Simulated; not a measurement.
# Ni: one cell under several functionals, part 2 of 2

Aim: hold the geometry of Ni and change the functional (LDA, PBEsol, r²SCAN), with LAPW and PAW, to see how pressure and electronic structure move. Some runs scale the volume too.

Several functionals; a cell built from a prototype (diamond type), not taken from measurement. Earlier steps stand in the parts before.

## (6) PBEsol, LAPW, volume × 1.04

Input file input.yaml:

```yaml
crystal:
  lattice:
    - [0.0, 2.5836113573, 2.5836113573]
    - [2.5836113573, 0.0, 2.5836113573]
    - [2.5836113573, 2.5836113573, 0.0]
  atoms:
    - { symbol: Ni, position: [0.0, 0.0, 0.0], spin: 1.5 }
    - { symbol: Ni, position: [0.25, 0.25, 0.25], spin: 1.5 }
magnetization:
  spin_polarized: true
kpoints:
  mp_grid: { grid: [11, 11, 11] }
scf:
  occupations: { method: fermi_dirac, width: 0.05 }
hamiltonian:
  xc: pbesol
  pseudopotentials: { kind: all_electron, lapw: { basis_error: 0.001 } }
output:
  forces: true
  stress: true
  eigenvalues: true
```

Run with:

```
$ dft run input.yaml --threads 1 --pin off --max-ram 3072MiB --backend cpu --events-out ev --progress --plain --runs-dir out
```

The program printed (excerpt; [...] marks lines left out):

```text
LAPW: plane waves up to 10.215 Å⁻¹, error target 1.0e-3 eV per atom; small_component_spin mean_spin; Ni in spheres of 1.119 Å, 18 of its electrons in bands, Dirac shells []
[...]
Pseudopotentials: kind: all_electron
Pseudopotential: Ni, LAPW, valence charge 18, Koelling and Harmon's equation, gaussian nucleus
Functional definition: PBEsol
[...]
Crystal: 2 atoms, lattice volume = 34.491 Å³
Basis set: ecut = 397.5470871193303 eV, 609 PW (Γ), exchange–correlation at level 2
Bands: 24, of which v1, the nominal top of the filled ones, is band 18 counted from 1 (17 counted from 0)
Symmetry: 48 space group operations
Space group: Fd-3m (ITA 227), of the structure as read, at distance tolerance 3.3e-5 Å
Magnetic group: BNS 227.128 (UNI 1630), of the structure as read, at distance tolerance 3.3e-5 Å
k-points: 56 of 1331
[...]
Starting moments: Σ|m| = 3 μB on 2 of 2 sites
[...]
SCF converged after 10 iterations
Magnetization: 1.6322 μB (18.8161 up, 17.1839 down)
Absolute magnetization: 1.8143 μB (∫|ρ↑−ρ↓|)
Spin contamination: 0.0221 ħ² per cell (⟨S²⟩ above its minimum at these occupations)
Per-site moments (μB) at R_I (Å): [(0.8518165614049131, 1.1187365177934219), (0.8518165614049131, 1.1187365177934219)]
Free energy (F): -82693.468521 eV
[...]
E sigma→0 (E₀):  -82693.452993 eV
Entropy (-TS):   -0.031055 eV (-15.528 meV/atom)
Fermi energy:    9.753309 eV
[...]
--- Forces (eV/Å), atoms counted from 1 ---
  atom   1  Ni     0.00000000    -0.00000000     0.00000000
  atom   2  Ni     0.00000000     0.00000000    -0.00000000
[...]
--- Stress (GPa, compression-positive) ---
       -8.071304      -0.000000       0.000000
       -0.000000      -8.071304      -0.000000
        0.000000      -0.000000      -8.071304
  P = ⅓ Tr σ = -8.0713 GPa (-80.713 kbar)
--- Band table (eV; the first three rows and the last of 112) ---
[... band rows left out ...]
[...]
```

It took 50 s on 1 thread, shared host.

In short: pressure -8.07 GPa; no gap; spin moments Ni1 0.85 μB.

## (7) PBEsol, PAW, volume × 1.04

input.yaml, as its differences from that of step 6:

```diff
@@ -16,3 +16,3 @@
   xc: pbesol
-  pseudopotentials: { kind: all_electron, lapw: { basis_error: 0.001 } }
+  pseudopotentials: { kind: paw }
 output:
@@ -21 +21,2 @@
   eigenvalues: true
+  efg: { contact_densities: true }
```

Run with:

```
$ dft run input.yaml --threads 1 --pin off --max-ram 3072MiB --backend cpu --events-out ev --progress --plain --runs-dir out
```

The program printed (excerpt; [...] marks lines left out):

```text
[...]
[... 3 set-up lines as earlier in the session ...]
[...]
Crystal: 2 atoms, lattice volume = 34.491 Å³
Basis set: ecut = 420 eV, 645 PW (Γ), exchange–correlation on 50×50×50 points (8 copies of the dense FFT grid, shifted against one another)
Bands: 24, of which v1, the nominal top of the filled ones, is band 18 counted from 1 (17 counted from 0)
[... 2 set-up lines as earlier in the session ...]
Magnetic group: BNS 227.128 (UNI 1630), of the structure as read, at distance tolerance 3.3e-5 Å
k-points: 56 of 1331
[...]
Starting moments: Σ|m| = 3 μB on 2 of 2 sites
[...]
Fermi energy:    9.669084 eV
[...]
--- Forces (eV/Å), atoms counted from 1 ---
  atom   1  Ni     0.00000000    -0.00000000    -0.00000000
  atom   2  Ni    -0.00000000     0.00000000     0.00000000
[...]
--- Stress (GPa, compression-positive) ---
       -8.092863      -0.000000       0.000000
        0.000000      -8.092863       0.000000
        0.000000       0.000000      -8.092863
  P = ⅓ Tr σ = -8.0929 GPa (-80.929 kbar)
--- PAW observables at the nuclei: V_zz in 10²¹ V/m², potentials from the cell's mean, atoms counted from 1 ---
  atom   1  Ni V_zz =    -0.000000   η = 0.0000   by run symmetry: forbidden
            electrostatic potential = -3567.167335 V   contact ρ = 130135.720652 e/Å³   contact ρ_s (e/Å³): all electrons -2.239344, valence +0.272974
  atom   2  Ni V_zz =    +0.000000   η = 0.0000   by run symmetry: forbidden
            electrostatic potential = -3567.167335 V   contact ρ = 130135.720652 e/Å³   contact ρ_s (e/Å³): all electrons -2.239344, valence +0.272974
--- Band table (eV; the first three rows and the last of 112) ---
[... band rows left out ...]
[...]
```

Wall time 11 s (1 thread, shared host).

Result: pressure -8.09 GPa; no gap; spin moments Ni1 0.85 μB.

## (8) r²SCAN, LAPW

Input file input.yaml:

```yaml
crystal:
  lattice:
    - [0.0, 2.5500541648, 2.5500541648]
    - [2.5500541648, 0.0, 2.5500541648]
    - [2.5500541648, 2.5500541648, 0.0]
  atoms:
    - { symbol: Ni, position: [0.0, 0.0, 0.0], spin: 1.5 }
    - { symbol: Ni, position: [0.25, 0.25, 0.25], spin: 1.5 }
magnetization:
  spin_polarized: true
kpoints:
  mp_grid: { grid: [11, 11, 11] }
  band_path:
    path:
      - [0.0, 0.0, 0.0]
      - [0.5, 0.0, 0.5]
      - [0.625, 0.25, 0.625]
      - [0.375, 0.375, 0.75]
      - [0.0, 0.0, 0.0]
      - [0.5, 0.5, 0.5]
      - [0.5, 0.25, 0.75]
      - [0.5, 0.0, 0.5]
    npoints: 5
scf:
  occupations: { method: fermi_dirac, width: 0.05 }
hamiltonian:
  xc: r2scan
  pseudopotentials: { kind: all_electron, lapw: { basis_error: 0.001 } }
output:
  forces: true
  stress: true
  eigenvalues: true
```

Run with:

```
$ dft run input.yaml --threads 1 --pin off --max-ram 3072MiB --backend cpu --events-out ev --progress --plain --runs-dir out
```

The program printed (excerpt; [...] marks lines left out):

```text
LAPW: plane waves up to 10.370 Å⁻¹, error target 1.0e-3 eV per atom; small_component_spin mean_spin; Ni in spheres of 1.104 Å, 18 of its electrons in bands, Dirac shells []
[...]
[... 2 set-up lines as earlier in the session ...]
Functional definition: r2SCAN
[...]
Crystal: 2 atoms, lattice volume = 33.165 Å³
Basis set: ecut = 409.73446714131194 eV, 609 PW (Γ), exchange–correlation at level 3
Bands: 24, of which v1, the nominal top of the filled ones, is band 18 counted from 1 (17 counted from 0)
[... 2 set-up lines as earlier in the session ...]
Magnetic group: BNS 227.128 (UNI 1630), of the structure as read, at distance tolerance 3.2e-5 Å
k-points: 56 of 1331
[...]
Starting moments: Σ|m| = 3 μB on 2 of 2 sites
[...]
SCF converged after 15 iterations
Magnetization: 1.7847 μB (18.8924 up, 17.1076 down)
Absolute magnetization: 2.1322 μB (∫|ρ↑−ρ↓|)
Spin contamination: 0.0547 ħ² per cell (⟨S²⟩ above its minimum at these occupations)
Per-site moments (μB) at R_I (Å): [(0.9540274026655489, 1.1042058274176023), (0.9540274026655489, 1.1042058274176023)]
Free energy (F): -82776.824530 eV
[...]
E sigma→0 (E₀):  -82776.812120 eV
Entropy (-TS):   -0.024821 eV (-12.410 meV/atom)
Fermi energy:    10.553143 eV
[...]
--- Forces (eV/Å), atoms counted from 1 ---
  atom   1  Ni    -0.00000000     0.00000000    -0.00000000
  atom   2  Ni     0.00000000     0.00000000    -0.00000000
[...]
--- Stress (GPa, compression-positive) ---
       -3.722005       0.000000      -0.000000
        0.000000      -3.722005       0.000000
       -0.000000       0.000000      -3.722005
  P = ⅓ Tr σ = -3.7220 GPa (-37.220 kbar)
--- Band table (eV; the first three rows and the last of 112) ---
[... band rows left out ...]
[...]
```

It took 1.8 min on 1 thread, shared host.

Result: pressure -3.72 GPa; no gap; spin moments Ni1 0.95 μB.

## (9) r²SCAN, PAW

input.yaml, as its differences from that of step 8:

```diff
@@ -27,3 +27,3 @@
   xc: r2scan
-  pseudopotentials: { kind: all_electron, lapw: { basis_error: 0.001 } }
+  pseudopotentials: { kind: paw }
 output:
@@ -32 +32,2 @@
   eigenvalues: true
+  efg: { contact_densities: true }
```

Run with:

```
$ dft run input.yaml --threads 1 --pin off --max-ram 3072MiB --backend cpu --events-out ev --progress --plain --runs-dir out
```

The program printed (excerpt; [...] marks lines left out):

```text
[...]
[... 1 set-up line as earlier in the session ...]
Pseudopotential: Ni, paw, valence charge 18, recommended cutoff 500 eV (meta_gga)
[... 1 set-up line as earlier in the session ...]
[...]
Crystal: 2 atoms, lattice volume = 33.165 Å³
Basis set: ecut = 500 eV, 869 PW (Γ), exchange–correlation on 108×108×108 points (64 copies of the dense FFT grid, shifted against one another)
Bands: 24, of which v1, the nominal top of the filled ones, is band 18 counted from 1 (17 counted from 0)
[... 2 set-up lines as earlier in the session ...]
Magnetic group: BNS 227.128 (UNI 1630), of the structure as read, at distance tolerance 3.2e-5 Å
k-points: 56 of 1331
[...]
Starting moments: Σ|m| = 3 μB on 2 of 2 sites
[...]
--- Forces (eV/Å), atoms counted from 1 ---
  atom   1  Ni    -0.00000000     0.00000000    -0.00000000
  atom   2  Ni     0.00000000     0.00000000     0.00000000
[...]
--- Stress (GPa, compression-positive) ---
       -3.814971      -0.000000       0.000000
       -0.000000      -3.814971      -0.000000
        0.000000      -0.000000      -3.814971
  P = ⅓ Tr σ = -3.8150 GPa (-38.150 kbar)
--- PAW observables at the nuclei: V_zz in 10²¹ V/m², potentials from the cell's mean, atoms counted from 1 ---
  atom   1  Ni V_zz =    -0.000000   η = 0.0000   by run symmetry: forbidden
            electrostatic potential = -3568.306128 V   contact ρ = 130291.159584 e/Å³   contact ρ_s (e/Å³): all electrons -2.723917, valence +0.106984
  atom   2  Ni V_zz =    -0.000000   η = 0.0000   by run symmetry: forbidden
            electrostatic potential = -3568.306128 V   contact ρ = 130291.159584 e/Å³   contact ρ_s (e/Å³): all electrons -2.723917, valence +0.106984
--- Band table (eV; the first three rows and the last of 112) ---
[... band rows left out ...]
[...]
```

Run time: 42 s. Hardware: 1 thread, shared host.

In short: pressure -3.81 GPa; no gap; spin moments Ni1 0.96 μB.

## (10) Functionals side by side

| run | pressure (GPa) | moment Ni1 (μB) | SCF cycles, all passes |
| --- | --- | --- | --- |
| LDA, LAPW | -9.15 | 0.82 | 10 |
| LDA, PAW | -9.19 | 0.82 | 11 |
| PBEsol, LAPW | -5.17 | 0.85 | 9 |
| PBEsol, PAW | -5.20 | 0.85 | 12 |
| PBEsol, LAPW, volume × 1.04 | -8.07 | 0.85 | 10 |
| PBEsol, PAW, volume × 1.04 | -8.09 | 0.85 | 12 |
| r²SCAN, LAPW | -3.72 | 0.95 | 15 |
| r²SCAN, PAW | -3.81 | 0.96 | 18 |

## (11) Summary of results

The summary covers parts 1 to 2.

| quantity | value |
| --- | --- |
| pressure, LDA (LAPW) | -9.15 GPa |
| pressure, PBEsol (LAPW) | -5.17 GPa |
| pressure, r²SCAN (LAPW) | -3.72 GPa |
| pressure, PBEsol, LAPW, volume × 1.04 | -8.07 GPa |

**Reading.** LAPW pressures run LDA (-9.1 GPa) < PBEsol (-5.2 GPa) < r²SCAN (-3.7 GPa); a lower pressure means a smaller equilibrium volume. Over the pairs set side by side here (LDA, PBEsol, PBEsol, r²SCAN), PAW stays within 0.09 GPa of LAPW. The magnetic state is the one reached from the start moments in this cell; it needn't be the ground state.
